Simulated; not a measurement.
YbZn with basis.ecutwfc changed

Level of theory: PBEsol, no spin polarisation, scalar-relativistic; plane waves to 420 eV (PAW set soft_2), k-mesh 10×10×10. These are the settings of the reference run.

Cell:

```
CELL_PARAMETERS angstrom
3.50483 0.00000 0.00000
0.00000 3.50483 0.00000
0.00000 0.00000 3.50483
ATOMIC_POSITIONS crystal
Yb 0.00000 0.00000 0.00000
Zn 0.50000 0.50000 0.50000
```

The reference run of this cell is solved again as a single point with these keys changed:

| key | reference run | changed run |
| --- | --- | --- |
| basis.ecutwfc | 420 | 700 eV |

Problem. How far do the results move?

Solution. 

| quantity | reference run | changed run |
| --- | --- | --- |
| energy, changed less reference (meV an atom) | 0 | -1.3 |
| pressure (GPa) | 0.0 | 0.0 |
| largest force (eV/Å) | 0.00 | 0.00 |
| gap on the mesh (eV) | 0.00 | 0.00 |

The energy moves by 1.3 meV an atom (0.00 eV for the cell). It took 8 iterations from the trained starting density.

Caveats: the reference run: 4f shell without a U, which puts 4f levels too near the Fermi level; a single point, atoms not relaxed again.

Cost: of two timed runs behind this (inputs of 2 atoms), the shorter needed 0.71 s of wall time and the longer 1.1 s, on 8 threads of Intel Xeon 6975P-C (Granite Rapids). For example: PBEsol cell relaxation, 1.1 s. The hosts were shared, and the program was a development build.
